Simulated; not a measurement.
ZnAs₂: relaxation step by step

The guess for ZnAs₂ was made by a generator: Zn between sheets of the Se type, stage 1 (P4/mmm, No. 123) (host As; sites filled 1 of 2). A sheet's type names the database crystal that the layer was cut from. The dimensions are guesses.

```
Zn As
1.0
     3.77080    0.00000    0.00000
     0.00000    3.77080    0.00000
     0.00000    0.00000    3.31383
Zn As
1 2
Direct
  0.50000 0.50000 0.50000
  0.00000 0.50000 0.00000
  0.50000 0.00000 0.00000
```

All numbers below come from an electronic-structure code, DFT PBE, scalar-relativistic, plane waves, PAW. Cutoff 420 eV, Gaussian smearing, Γ-centred meshes. Cell and atoms relax first on a coarse mesh and then on a finer one. In between, the cell is made exact in the group found at 0.06 Å. In metals the finer mesh still leaves noise of several meV/atom or more. The steps can't lower the symmetry of their start. No spin polarisation.

Steps on the 4×4×6 mesh (3 atoms, 8 steps). The free energy counts from the last step; the plane-wave basis is renewed at times, which shifts energy and pressure.

| step | ΔF (meV/atom) | V (Å³/atom) | P (GPa) |
| --- | --- | --- | --- |
| 1 | 365.4 | 15.71 | 30.83 |
| 2 | 113.3 | 17.55 | 13.00 |
| 3 | 25.5 | 18.93 | 4.85 |
| 4 | 5.9 | 19.84 | 0.87 |
| 5 | 5.2 | 20.05 | 0.01 |
| 6 | 0.3 | 20.05 | 0.38 |
| 7 | 0.0 | 20.14 | 0.11 |
| 8 | 0.0 | 20.14 | 0.11 |

The relaxed structure, after a last relaxation on the converged mesh:

```
CELL_PARAMETERS angstrom
3.98800 0.00000 0.00000
0.00000 3.98800 0.00000
0.00000 0.00000 3.83337
ATOMIC_POSITIONS crystal
Zn 0.50000 0.50000 0.50000
As 0.00000 0.50000 0.00000
As 0.50000 0.00000 0.00000
```

The symmetry stays P4/mmm (No. 123). The volume per atom grows by 29.4 %, from 15.7 to 20.3 Å³. The shortest distance goes from 2.51 Å (Zn–As) to 2.77 Å (Zn–As). The energy falls by about 0.34 eV/atom (the start's value is from the coarse mesh). Around Zn lie 8 As at 2.77 Å; As has 4 Zn at 2.77 Å and 4 As at 2.82 Å.

For ZnAs₂, the volume per atom is 20.32 Å³. The density is 5.86 g/cm³, the formation energy is +0.20 eV/atom and the gap on the 12×12×12 mesh of the 3-atom cell is 0 eV (a metal).

The zero of energy is the elements' standard structures at the same level; no fitted shifts are applied.

The last run used Gaussian smearing of 0.10 eV. The reference form of As is held partly by dispersion forces, which this level lacks. A structure relaxed within its symmetry needn't be a true minimum. In all, the 3 runs took 59 s on 1 thread of AMD EPYC 9R14 (Zen 4) (shared host).
